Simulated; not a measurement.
BeCd₂Te₃: competing structures

Theory: DFT PBE, scalar-relativistic, plane waves, PAW. All cells share a 420 eV cutoff and Γ-centred k meshes spaced at most about 0.3 Å⁻¹ (2π included). No spin polarisation.

Energies over the elements count from the elements' standard structures at the same level, with no fitted energy shifts.

Temperature and zero-point effects are left out. The comparison covers the computed candidates alone. Spin–orbit coupling, which can matter for Te, is left out. Kohn–Sham gaps at this level usually fall short of measured ones. The missing spin–orbit coupling can work the other way here. The reference form of Te is held partly by dispersion forces, which this level lacks.

Invented guesses were relaxed alike, and ends that match in structure were merged. ΔE counts from the first row. Coordination counts Te atoms around Be and Cd (those within 1.25 times the shortest such distance or 1.15 times the sum of covalent radii; a plus sign parts nearer from farther groups). The ends were matched against large subsets of the Crystallography Open Database and the Materials Project, so a missing match doesn't prove that a structure is unreported.

```tsv
#	reached from	type and space group	atoms	Å³/atom	coordination	ΔE (meV/atom)	gap on mesh (eV)	in databases
1	a cell proposed by chemical analogy	Cmc2_1 (No. 36)	12	30.9	Be 4, Cd 4	0	1.31	no match
2	a cell proposed by chemical analogy	Cc (No. 9)	12	31.0	Be 4, Cd 4	6	1.27	no match
3	a cell proposed by chemical analogy	Imm2 (No. 44)	6	31.1	Be 4, Cd 4	14	1.13	no match
4	a cell proposed by chemical analogy	I-4m2 (No. 119)	6	31.3	Be 4, Cd 4	39	1.10	no match
5	a cell proposed by chemical analogy	P3m1 (No. 156)	6	31.6	Be 1+3, Cd 4	68	1.03	no match
```

The lowest: Space group Cmc2_1 (No. 36), orthorhombic, a = 13.309 Å, b = 7.697 Å, c = 7.249 Å. Be has 4 Te at 2.46–2.51 Å; around Cd lie 4 Te at 2.86–2.87 Å; around Te on a site of symmetry 1 lie 1 Be at 2.46 Å and 3 Cd at 2.86–2.87 Å; around Te on a site of symmetry m lie 2 Be at 2.47–2.51 Å and 2 Cd at 2.86 Å. Its energy over the elements is −0.409 eV/atom. A negative formation energy is needed for stability but isn't enough: competing phases decide. An observed structure of this formula, if there is one, may be missing.

```
Be Cd Te
1.0
     6.65452   -3.84828    0.00000
     6.65452    3.84828    0.00000
     0.00000    0.00000    7.24939
Be Cd Te
2 4 6
Direct
  0.15316 0.84684 0.49627
  0.84684 0.15316 0.99627
  0.83066 0.49005 0.50036
  0.50995 0.16934 0.50036
  0.49005 0.83066 0.00036
  0.16934 0.50995 0.00036
  0.16352 0.53732 0.39329
  0.46268 0.83648 0.39329
  0.86777 0.13223 0.34142
  0.53732 0.16352 0.89329
  0.83648 0.46268 0.89329
  0.13223 0.86777 0.84142
```

The second: Space group Cc (No. 9), monoclinic, a = 7.665 Å, b = 13.433 Å, c = 7.610 Å, β = 108.5°. Around Be lie 4 Te at 2.46–2.52 Å; around Cd on its first site lie 4 Te at 2.85–2.87 Å; Cd on its second site is surrounded by 4 Te at 2.84–2.86 Å; Te on its first site has 2 Be at 2.49–2.52 Å and 2 Cd at 2.86–2.87 Å; 2 more sites not described. Counting Te atoms around Be and Cd, the first and the second both have Be 4, Cd 4. Cells relaxed within their symmetry can be saddle points. Some types were kept out of the candidates beforehand, so the set may lack a known form.
